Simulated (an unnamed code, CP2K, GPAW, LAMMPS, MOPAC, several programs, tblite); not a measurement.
# What cheap methods get right for Cd2TeSe, part 2 of 2

Aim: run Cd2TeSe through methods of unlike cost and see what each gets.

Several programs; a static lattice, no spin polarisation.

## 6. GLLB-SC (model potential, GPAW 26.7.0)

GLLB-SC adds a derivative discontinuity to the Kohn-Sham gap; it has no energy to relax with.

Input file run.py:

```python
import json
from ase import Atoms
from gpaw import GPAW, PW, FermiDirac

atoms = Atoms(['Se', 'Cd', 'Te', 'Cd'],
              cell=[[4.496087, -0.0, 0.0], [-0.0, 4.496087, 0.0], [0.0, 0.0, 6.322855]],
              scaled_positions=[[-0.0, -0.0, 0.0], [0.0, 0.5, 0.767827], [0.5, 0.5, 0.5], [0.5, 0.0, 0.232173]],
              pbc=True)
calc = GPAW(mode=PW(400), xc='GLLBSC', kpts={'size': (4, 4, 4), 'gamma': True},
            occupations=FermiDirac(0.02), maxiter=100, legacy_gpaw=True, txt='gpaw.txt')
atoms.calc = calc
res = {'energy': atoms.get_potential_energy(force_consistent=True)}
res['electrons'] = calc.get_number_of_electrons()
res['k'] = calc.get_ibz_k_points().tolist()
res['levels'] = [calc.get_eigenvalues(kpt=i).tolist() for i in range(len(res['k']))]
points = [[0.0, 0.0, 0.0], [0.0, 0.5, 0.0], [0.5, 0.5, 0.0], [0.0, 0.0, 0.5], [0.0, 0.5, 0.5], [0.5, 0.5, 0.5]]
bands = calc.fixed_density(kpts=points, symmetry='off', nbands=round(res['electrons']) // 2 + 6, convergence={'bands': -2}, txt='bands.txt')
res['points'] = [bands.get_eigenvalues(kpt=i).tolist() for i in range(len(points))]
homo, lumo = bands.get_homo_lumo()
potential = calc.hamiltonian.xc.response.calculate_discontinuity_potential(homo, lumo)
res['discontinuity'] = bands.hamiltonian.xc.response.calculate_discontinuity(potential)
json.dump(res, open('results.json', 'w'))
print('free energy (eV):', round(res['energy'], 5))
```

Command:

```bash
$ python run.py
```

The program printed, shortened:

```text
[...]
  mode: {ecut: 400.0,
[...]
    cutoffs:
[...]
  Cutoff energy: 400.000 eV
[...]
  Total Charge: 0.000000
[...]
Number of atoms: 4
[...]
Number of bands in calculation: 26
Number of valence electrons: 36
[...]
iter:   1   -12.212476
[...]
iter:  16   -11.599197c  -7.48c -4.61c
Converged after 16 iterations.
Dipole moment: (-0.000000, -0.000000, -0.000000) |e|*Ang
Energy contributions relative to reference atoms: (reference = -554973.523099)
Kinetic:       +111.241734
Potential:     -101.758988
External:        +0.000000
XC:             -20.993551
Entropy (-ST):   -0.000000
Local:           -0.088392
SIC:             +0.000000
--------------------------
Free energy:    -11.599197
Extrapolated:   -11.599197
GLLBSC response reference energy: 2.31913 eV (from HOMO)
[...]
 Kpt  Band  Eigenvalues  Occupancy
  0    16      2.31906    2.00000
  0    17      2.31906    2.00000
  0    18      3.11484    0.00000
  0    19      5.51662    0.00000
  1    16      2.03535    2.00000
  1    17      2.03535    2.00000
  1    18      4.31577    0.00000
  1    19      5.58964    0.00000
Fermi level: 2.72995
Gap: 0.796 eV
Transition (v -> c):
  (s=0, k=0, n=17, [0.00, 0.00, 0.00]) -> (s=0, k=0, n=18, [0.00, 0.00, 0.00])
No difference between direct/indirect transitions
free energy (eV): -11.5992
```

Kohn-Sham gap 0.80 eV; with the derivative discontinuity of 0.35 eV the gap is 1.14 eV.

## 7. PBE (plane waves, the unnamed code)

Input file input.yaml:

```yaml
crystal:
  lattice:
    - [4.4960869466, 0.0, 0.0]
    - [0.0, 4.4960869466, 0.0]
    - [0.0, 0.0, 6.3228545931]
  atoms:
    - { symbol: Se, position: [0.0, 0.0, 0.0] }
    - { symbol: Cd, position: [0.0, 0.5, 0.76782674] }
    - { symbol: Te, position: [0.5, 0.5, 0.5] }
    - { symbol: Cd, position: [0.5, 0.0, 0.23217326] }
kpoints:
  mp_grid: { grid: [6, 6, 4] }
  band_path:
    path:
      - [0.0, 0.0, 0.0]
      - [0.0, 0.5, 0.0]
      - [0.5, 0.5, 0.0]
      - [0.0, 0.0, 0.5]
      - [0.0, 0.5, 0.5]
      - [0.5, 0.5, 0.5]
    npoints: 1
hamiltonian:
  xc: pbe
scf:
  occupations: { method: fixed }
  n_extra_bands: 5
output:
  forces: true
  stress: true
  eigenvalues: true
```

Command:

```bash
$ dft run input.yaml --threads 2 --pin off --max-ram 2764MiB --backend cpu --events-out ev --progress --plain --runs-dir out
```

The program printed, shortened:

```text
Warning: RAYON_NUM_THREADS=2 ignored (pool sized by the plan → 2); use --threads N
scf.n_extra_bands = 5 over 36 filled bands (N_el = 72.0): the run solves 41 bands
[...]
[... 5 set-up lines as earlier in the session ...]
[...]
Crystal: 4 atoms, lattice volume = 127.815 Å³
Basis set: ecut = 420 eV, 2477 PW (Γ), exchange–correlation on 64×64×90 points (8 copies of the dense FFT grid, shifted against one another)
Bands: 41, of which v1, the nominal top of the filled ones, is band 36 counted from 1 (35 counted from 0)
[... 2 set-up lines as earlier in the session ...]
k-points: 30 of 144 (time reversal used)
[...]
SCF iter   1: F=—  HF=-28960.062545 eV  |F-HF|=—  |Δ(HF+E_count)|=         —  Δρ=1.24e-3  dr2=4.59e-3  ethr=1.77e-3  ⟨swp⟩=5.0  Hψ=3843  notcnv=0  defer=84
[...]
SCF iter   7: F=-28960.062808 eV  HF=-28960.062808 eV  |F-HF|=4.92e-9  |Δ(HF+E_count)|=   5.66e-7  Δρ=5.87e-6  dr2=6.34e-8  ethr=1.39e-10  ⟨swp⟩=11.3  Hψ=6365  notcnv=0
[...]
NSCF: frozen V_eff on 6 k-points
SCF converged after 7 iterations
Free energy (F): -28960.062808 eV
[...]
E sigma→0 (E₀):  -28960.062808 eV
Fermi energy:    7.126459 eV
[...]
--- Forces (eV/Å), atoms counted from 1 ---
  atom   1  Se     0.00000000     0.00000000     0.00000000
  atom   2  Cd    -0.00000000     0.00000000    -0.01753991
  atom   3  Te     0.00000000     0.00000000     0.00000000
  atom   4  Cd    -0.00000000     0.00000000     0.01753991
[...]
--- Stress (GPa, compression-positive) ---
        1.220418       0.000000      -0.000000
        0.000000       1.220418       0.000000
       -0.000000       0.000000       1.227343
  P = ⅓ Tr σ = 1.2227 GPa (12.227 kbar)
--- Band table (eV; the first three rows and the last of 30) ---
[...]
```

Wall time 9.7 s (2 threads of Arm Neoverse V1, shared host); peak memory 0.43 GiB.

Gap 0.46 eV; pressure 1.2 GPa.

An earlier relaxation at this level, not shown, gives 32.90 Å³ an atom.

Further single points at scaled volumes (its own cell, shape and fractional coordinates held; logs not shown):

```
volume (Å³/atom)  energy (meV/atom, from the lowest)
           30.93                                16.3
           31.92                                 3.8
           32.90                                 0.0
           33.89                                 3.5
           34.88                                13.2
```

A third-order Birch-Murnaghan fit gives V₀ = 32.89 Å³ an atom and B₀ = 40 GPa, with shape and fractional coordinates held.

## 8. r2SCAN (plane waves, the unnamed code)

Changes to input.yaml since step 7:

```diff
@@ -22,3 +22,3 @@
 hamiltonian:
-  xc: pbe
+  xc: r2scan
 scf:
```

Command:

```bash
$ dft run input.yaml --threads 2 --pin off --max-ram 2764MiB --backend cpu --events-out ev --progress --plain --runs-dir out
```

The program printed, shortened:

```text
Warning: RAYON_NUM_THREADS=2 ignored (pool sized by the plan → 2); use --threads N
scf.n_extra_bands = 5 over 36 filled bands (N_el = 72.0): the run solves 41 bands
[...]
[... 1 set-up line as earlier in the session ...]
Pseudopotential: Se, paw, valence charge 16, recommended cutoff 500 eV (meta_gga), Se.paw
Pseudopotential: Cd, paw, valence charge 20, recommended cutoff 500 eV (meta_gga), Cd.paw
Pseudopotential: Te, paw, valence charge 16, recommended cutoff 500 eV (meta_gga), Te.paw
Functional definition: r2SCAN
[...]
Crystal: 4 atoms, lattice volume = 127.815 Å³
Basis set: ecut = 500 eV, 3275 PW (Γ), exchange–correlation on 144×144×192 points (64 copies of the dense FFT grid, shifted against one another)
Bands: 41, of which v1, the nominal top of the filled ones, is band 36 counted from 1 (35 counted from 0)
[... 1 set-up line as earlier in the session ...]
[...]
SCF iter   1: F=—  HF=-29011.898563 eV  |F-HF|=—  |Δ(HF+E_count)|=         —  Δρ=4.79e-3  dr2=1.82e-2  dr2_τ=2.53e-2  ethr=1.77e-3  ⟨swp⟩=5.0  Hψ=3863  notcnv=0  defer=86
[...]
SCF iter   8: F=-29011.913988 eV  HF=-29011.913988 eV  |F-HF|=2.61e-9  |Δ(HF+E_count)|=   3.44e-8  Δρ=2.08e-6  dr2=6.11e-9  dr2_τ=1.68e-10  ethr=1.39e-10  ⟨swp⟩=10.6  Hψ=5470  notcnv=0
[...]
NSCF: frozen V_eff on 6 k-points
SCF converged after 8 iterations
Free energy (F): -29011.913988 eV
[...]
E sigma→0 (E₀):  -29011.913988 eV
Fermi energy:    6.857512 eV
[...]
--- Forces (eV/Å), atoms counted from 1 ---
  atom   1  Se     0.00000000     0.00000000     0.00000000
  atom   2  Cd    -0.00000000     0.00000000     0.00054700
  atom   3  Te     0.00000000     0.00000000     0.00000000
  atom   4  Cd    -0.00000000     0.00000000    -0.00054700
[...]
--- Stress (GPa, compression-positive) ---
       -0.007422       0.000000      -0.000000
        0.000000      -0.007422       0.000000
       -0.000000       0.000000      -0.008336
  P = ⅓ Tr σ = -0.0077 GPa (-0.077 kbar)
--- Band table (eV; the first three rows and the last of 30) ---
[...]
```

It took 23 s on 2 threads of Arm Neoverse V1, shared host; peak memory 0.66 GiB.

Gap 0.92 eV; pressure 0.0 GPa.

An earlier relaxation at this level, not shown, gives 31.95 Å³ an atom.

Further single points at scaled volumes (its own cell, shape and fractional coordinates held; logs not shown):

```
volume (Å³/atom)  energy (meV/atom, from the lowest)
           30.04                                18.2
           31.00                                 4.3
           31.95                                 0.0
           32.91                                 3.9
           33.87                                14.7
```

A third-order Birch-Murnaghan fit gives V₀ = 31.95 Å³ an atom and B₀ = 45 GPa, with shape and fractional coordinates held.

## 9. The ladder

Run the same way but not shown above: CdTeSe.bop.table, CdTeZnSeHgS0.sw, PM7, GFN2-xTB (tblite), PBE/single-zeta, PBE/SZV.

Gap and time are those of the single point on the reference cell; the volume comes from each method's relaxation, or else from its energy curve; the modulus is at fixed shape. Times are rough (shared host). GLLB-SC's gap includes its derivative discontinuity.

```
           method                 kind  gap (eV)  volume (Å³/atom)  B₀ (GPa)  atoms computed  CPU time
 CdTeSe.bop.table          force field         –             30.63        43               4         –
  CdTeZnSeHgS0.sw          force field         –             30.73        47               4         –
              PM6       semi-empirical         –                 –         –              32         –
              PM7       semi-empirical      4.82             31.64       124              32         –
GFN1-xTB (tblite)        tight binding      0.00             34.65        37              32         –
GFN2-xTB (tblite)        tight binding      2.08             35.35        24              32         –
         PBE/DZVP          small basis      0.48             33.39        39               4         –
  PBE/single-zeta          small basis      0.54                 –         –               4         –
          PBE/SZV          small basis      0.73             34.59        40               4         –
       coarse PBE  low cutoff and mesh      0.38                 –         –               4     2.9 s
          GLLB-SC      model potential      1.14                 –         –               4         –
              PBE          plane waves      0.46             32.90        40               4      19 s
           r2SCAN          plane waves      0.92             31.95        45               4      45 s
```

## 10. What came out

This closing draws on all 2 parts.

| quantity | value |
| --- | --- |
| r2SCAN | gap 0.92 eV, 31.95 Å³/atom, B₀ 45 GPa |
| gap: nearest and farthest of the other methods | PBE/SZV (-0.20 eV), PM7 (+3.90 eV) |
| volume: nearest and farthest of the other methods | PM7 (-1.0 %), GFN2-xTB (tblite) (+10.6 %) |
| bulk modulus: nearest and farthest of the other methods | CdTeSe.bop.table, CdTeZnSeHgS0.sw (about 6 % off); PM7 (+173 %) |

Among the 8 methods compared for the gap (full PBE left aside), PBE/SZV is nearest to r2SCAN and PM7 farthest. For the volume, of the 7 methods compared (full PBE left aside), PM7 comes nearest to r2SCAN and GFN2-xTB (tblite) is farthest. For the bulk modulus (full PBE left aside), CdTeSe.bop.table, CdTeZnSeHgS0.sw tie for nearest to r2SCAN; PM7 is farthest. Classical potentials are fitted to lattice constants of common crystals, so a close volume there is built in, not predicted. A minimal basis or a coarse cutoff and mesh shifts results by its own error, so closeness to r2SCAN can be chance. Cluster runs see only the k-points that fold onto the zone centre, so their gaps can miss the band edges. GLLB-SC is compared with its derivative discontinuity added. PM6 ended in an unphysical state and is left out of the comparison. No volume is given for PBE/single-zeta, coarse PBE, which can hide a larger miss. GFN1-xTB (tblite) disagrees with r2SCAN even on whether there is a gap. r2SCAN is a yardstick, not the truth: it usually gives gaps below the measured ones. Spin-orbit coupling is left out throughout.
